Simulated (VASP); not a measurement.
VASP inputs for CsH (strained CsCl)

INCAR

```
NSW = 0
ISIF = 2
IBRION = -1
NBANDS = 12
PREC = Accurate
LASPH = .TRUE.
LCHARG = .FALSE.
NELM = 120
LREAL = .FALSE.
GGA = PE
SIGMA = 0.02
EDIFF = 1E-7
ISMEAR = -1
ENCUT = 520
LWAVE = .FALSE.
```

KPOINTS

```
KPOINTS created by Atomic Simulation Environment
0
Gamma
6 6 6
0 0 0
```

KPOINTS_OPT

```
special points
5
Reciprocal
0.0000000000 0.0000000000 0.0000000000 1
0.0000000000 0.5000000000 0.0000000000 1
0.5000000000 0.5000000000 0.0000000000 1
0.5000000000 0.5000000000 0.5000000000 1
0.0000000000 0.0000000000 0.5000000000 1
```

POSCAR

```
Cs H
 1.0000000000000000
     3.8378749865000001    0.0247850844000000    0.0247850844000000
     0.0247850844000000    3.8378749865000001    0.0247850844000000
     0.0247850844000000    0.0247850844000000    3.8378749865000001
 Cs  H
   1   1
Cartesian
  0.0000000000000000  0.0000000000000000  0.0000000000000000
  1.9437225776499996  1.9437225776499996  1.9437225776499998
```

VASP ran with the recommended PBE PAW datasets (10 valence electrons in the cell).

**Question.** Predict the results.

**Answer.** gap between bands v and c 2.60 eV; least direct gap 2.65 eV; pressure 0.2 GPa.

Band v is the last that the valence electrons fill when counted band by band, and c is the next. Levels in eV from the top of v:

| point | v−1 | v | c | c+1 |
| --- | --- | --- | --- | --- |
| Γ | -7.95 | -1.97 | 3.35 | 3.35 |
| X | -7.81 | -0.28 | 2.60 | 4.11 |
| M | -7.68 | -1.22 | 4.37 | 6.22 |
| R | -8.88 | 0.00 | 2.65 | 2.77 |

Run time: the PBE single point behind this (2 atoms in its input) took 22 s of wall time on one MPI rank of Intel Xeon Platinum 8488C. The command was `mpirun -np 1 vasp_std`. The host was shared with other jobs, which can slow a run.
